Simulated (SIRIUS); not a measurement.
CuO:

```
Cu O
1.0
     0.00000    2.32725    2.32725
     2.32725    0.00000    2.32725
     2.32725    2.32725    0.00000
Cu O
1 1
Direct
  0.00000 0.00000 0.00000
  0.25000 0.25000 0.25000
```

Measurements of this composition are mostly on another form, of space group No. 15.

| Item | Value |
| --- | --- |
| Program | SIRIUS 7.10.0 |
| Task | relaxation of cell and atoms |
| Functional | RPBE |
| Dispersion | D4 |
| Potentials or basis | PseudoDojo 0.4.1 PBE standard (scalar relativistic) |
| Cutoff | 1254 eV |
| Density cutoff | 5016 eV |
| k mesh | 5 × 5 × 5 |
| Occupations | fermi-dirac, width 0.05 eV |
| Spin | no spin polarisation |

At the start: pressure -12.1 GPa; volume 12.60 Å³/atom.

Task: How do energy, volume and symmetry change on relaxing?

Result: Over 5 steps the energy falls by 54.9 meV/atom and the volume is 11.29 Å³/atom (-10.4 %); space group F-43m (No. 216, to 0.05 Å).

Step by step:
```tsv
step	energy change (eV)	largest force (eV/Å)	pressure (GPa)	volume (Å³)
1	0.0000	0.0000	-12.07	25.21
2	-0.0355	0.0000	-10.33	24.70
3	-0.1073	0.0000	2.29	22.23
4	-0.1098	0.0000	-0.29	22.62
5	-0.1098	0.0000	-0.01	22.58
```

Final structure:
```
Cu O
1.0
     0.00000    2.24320    2.24320
     2.24320    0.00000    2.24320
     2.24320    2.24320    0.00000
Cu O
1 1
Direct
  0.00000 0.00000 0.00000
  0.25000 0.25000 0.25000
```

Caveat: the k mesh is coarse (spacing up to 0.47 Å⁻¹), so the values aren't converged; the potentials were made for another functional, which shifts forces and pressure; an odd number of electrons without spin polarisation forces a metal; a magnetic or distorted state may lie lower; the run has no spin polarisation; pairwise dispersion overbinds metals, which lowers pressure and volume.

Run time: the RPBE+D4 cell relaxation behind this (2 atoms in its input) took 2 min (wall time) on one thread of Arm Neoverse V1. The host was shared, so the time is rough.
